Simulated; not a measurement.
# SrZrS3: the cost of one run

Computed with an electronic-structure code (DFT PBEsol, scalar-relativistic, plane waves, PAW, and further levels as typed in the inputs, unless a step's input says otherwise).

### Step 1. The system as given

Symmetry: Pnma, No. 62, orthorhombic system. The conventional cell has a = 8.504 Å, b = 3.820 Å, c = 13.917 Å, α = 90.00°, β = 90.00°, γ = 90.00°. Sr (site symmetry m) is surrounded by 8 S at 3.05 to 3.32 Å. Zr (site symmetry m) has 6 S at 2.44 to 2.63 Å as nearest neighbours. S (site symmetry m) is surrounded by 2 Zr at 2.56 Å and 3 Sr at 3.11 to 3.32 Å. S (site symmetry m) has 1 Zr at 2.44 Å and 4 Sr at 3.05 to 3.08 Å as nearest neighbours. Around S (site symmetry m) lie 3 Zr at 2.58 to 2.63 Å and 1 Sr at 3.07 Å.

As a file:

```
CELL_PARAMETERS angstrom
8.50400 0.00000 0.00000
0.00000 3.82000 0.00000
0.00000 0.00000 13.91700
ATOMIC_POSITIONS crystal
Sr 0.06632 0.25000 0.17934
Sr 0.93368 0.75000 0.82066
Sr 0.56632 0.25000 0.32066
Sr 0.43368 0.75000 0.67934
Zr 0.67230 0.75000 0.05705
Zr 0.17230 0.75000 0.44295
Zr 0.82770 0.25000 0.55705
Zr 0.32770 0.25000 0.94295
S 0.66365 0.75000 0.48628
S 0.20665 0.25000 0.78427
S 0.48475 0.25000 0.10581
S 0.98475 0.25000 0.39419
S 0.33635 0.25000 0.51372
S 0.01525 0.75000 0.60581
S 0.16365 0.75000 0.01372
S 0.70665 0.25000 0.71573
S 0.29335 0.75000 0.28427
S 0.79335 0.75000 0.21573
S 0.83635 0.25000 0.98628
S 0.51525 0.75000 0.89419
```

The structure rests on an entry of the Materials Project (structure only); cell or positions may have been set otherwise for this series.

### Step 2. Relaxing the atoms: SrZrS3, no spin

Input file input.yaml:

```yaml
crystal:
  lattice:
    - [8.504, 0.0, 0.0]
    - [0.0, 3.82, 0.0]
    - [0.0, 0.0, 13.917]
  atoms:
    - { symbol: Sr, position: [0.06631842, 0.25, 0.17933728] }
    - { symbol: Sr, position: [0.93368158, 0.75, 0.82066272] }
    - { symbol: Sr, position: [0.56631842, 0.25, 0.32066272] }
    - { symbol: Sr, position: [0.43368158, 0.75, 0.67933728] }
    - { symbol: Zr, position: [0.67229793, 0.75, 0.05704884] }
    - { symbol: Zr, position: [0.17229793, 0.75, 0.44295116] }
    - { symbol: Zr, position: [0.82770207, 0.25, 0.55704884] }
    - { symbol: Zr, position: [0.32770207, 0.25, 0.94295116] }
    - { symbol: S, position: [0.66365179, 0.75, 0.48627987] }
    - { symbol: S, position: [0.20665262, 0.25, 0.78426736] }
    - { symbol: S, position: [0.48474767, 0.25, 0.10581465] }
    - { symbol: S, position: [0.98474767, 0.25, 0.39418535] }
    - { symbol: S, position: [0.33634821, 0.25, 0.51372013] }
    - { symbol: S, position: [0.01525233, 0.75, 0.60581465] }
    - { symbol: S, position: [0.16365179, 0.75, 0.01372013] }
    - { symbol: S, position: [0.70665262, 0.25, 0.71573264] }
    - { symbol: S, position: [0.29334738, 0.75, 0.28426736] }
    - { symbol: S, position: [0.79334738, 0.75, 0.21573264] }
    - { symbol: S, position: [0.83634821, 0.25, 0.98627987] }
    - { symbol: S, position: [0.51525233, 0.75, 0.89418535] }
scf:
  occupations: { method: fixed }
output:
  forces: true
  stress: true
  eigenvalues: true
  write_density: true
  write_potential: true
  elf: true
  volumetric_format: npy
kpoints:
  mp_grid: { grid: [4, 6, 2] }
hamiltonian:
  xc: pbesol
relax:
  f_tol: 0.005
  max_steps: 60
```

Started as:

```sh
$ dft run input.yaml --threads 8 --pin off --max-ram 32768MiB --backend cpu --events-out ev --progress --plain --runs-dir out
```

**Question.** How long does this run take on 8 threads of Intel Xeon 6975P-C (Granite Rapids), shared host, and how much memory does it need?

About 40 s, with a peak of 2.6 GiB.
